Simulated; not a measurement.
Geometry optimisation: input, command and trajectory.

```yaml
crystal:
  lattice:
    - [0.0, 3.3207972418, 3.3207972418]
    - [3.3207972418, 0.0, 3.3207972418]
    - [3.3207972418, 3.3207972418, 0.0]
  atoms:
    - { symbol: Fe, position: [0.0, 0.0, 0.0], spin: 2.91 }
    - { symbol: Ge, position: [0.5, 0.5, 0.5] }
    - { symbol: Ge, position: [0.25, 0.25, 0.25] }
    - { symbol: Ge, position: [0.75, 0.75, 0.75] }
basis:
  ecutwfc: 420
kpoints:
  mp_grid: { grid: [4, 4, 4] }
hamiltonian:
  xc: pbe
scf:
  occupations: { method: gaussian, width: 0.1 }
  lower_state_search: "off"
output:
  forces: true
  stress: true
  eigenvalues: true
  populations: true
magnetization:
  spin_polarized: true
relax:
  adjacent_minimum: "off"
  f_tol: 0.04
  max_steps: 70
  cell: { stress_tol: 0.4 }
```

```bash
dft run input.yaml --threads 1 --pin off --max-ram 2560MiB --backend cpu --events-out ev --progress --plain --runs-dir out
```

These are results of DFT PBE, scalar-relativistic, plane waves, PAW, not measurements.

Of 4 frames 4 are shown, positions in Å and forces in eV/Å; the SCF threshold varies from step to step. Steps run on the plane waves of an earlier cell, with a Pulay correction in the pressure. The basis is chosen afresh for the last frame, the zero of the energies, and at times for earlier ones too; energy and pressure step there, also at an unchanged geometry.

```xyz
4
Lattice="0.0000 3.3208 3.3208 3.3208 0.0000 3.3208 3.3208 3.3208 0.0000" Properties=species:S:1:pos:R:3:forces:R:3 pbc="T T T" step=1 free_energy_over_end_meV_per_atom=15.41 pressure_GPa=-4.30
Fe    0.0000    0.0000    0.0000    0.0000    0.0000    0.0000
Ge    3.3208    3.3208    3.3208    0.0000    0.0000    0.0000
Ge    1.6604    1.6604    1.6604    0.0000    0.0000    0.0000
Ge    4.9812    4.9812    4.9812    0.0000    0.0000    0.0000
4
Lattice="0.0000 3.2103 3.2103 3.2103 0.0000 3.2103 3.2103 3.2103 0.0000" Properties=species:S:1:pos:R:3:forces:R:3 pbc="T T T" step=2 free_energy_over_end_meV_per_atom=5.91 pressure_GPa=3.03
Fe    0.0000    0.0000    0.0000    0.0000    0.0000    0.0000
Ge    3.2103    3.2103    3.2103    0.0000    0.0000    0.0000
Ge    1.6051    1.6051    1.6051    0.0000    0.0000    0.0000
Ge    4.8154    4.8154    4.8154    0.0000    0.0000    0.0000
4
Lattice="0.0000 3.2542 3.2542 3.2542 0.0000 3.2542 3.2542 3.2542 0.0000" Properties=species:S:1:pos:R:3:forces:R:3 pbc="T T T" step=3 free_energy_over_end_meV_per_atom=-0.27 pressure_GPa=-0.07
Fe    0.0000    0.0000    0.0000    0.0000    0.0000    0.0000
Ge    3.2542    3.2542    3.2542    0.0000    0.0000    0.0000
Ge    1.6271    1.6271    1.6271    0.0000    0.0000    0.0000
Ge    4.8813    4.8813    4.8813    0.0000    0.0000    0.0000
4
Lattice="0.0000 3.2542 3.2542 3.2542 0.0000 3.2542 3.2542 3.2542 0.0000" Properties=species:S:1:pos:R:3:forces:R:3 pbc="T T T" step=4 free_energy_over_end_meV_per_atom=0.00 pressure_GPa=-0.07
Fe    0.0000    0.0000    0.0000    0.0000    0.0000    0.0000
Ge    3.2542    3.2542    3.2542    0.0000    0.0000    0.0000
Ge    1.6271    1.6271    1.6271    0.0000    0.0000    0.0000
Ge    4.8813    4.8813    4.8813    0.0000    0.0000    0.0000
```

The start puts this composition into another compound's structure type, which needn't suit it. At the end the space group is Fm-3m (tolerance 0.05 Å).

Time: 8.6 s on 1 thread of Intel(R) Xeon(R) 6975P-C (Granite Rapids), on a shared host, peak memory 0.42 GiB.

The k mesh is coarse. Only parallel moments were tried here.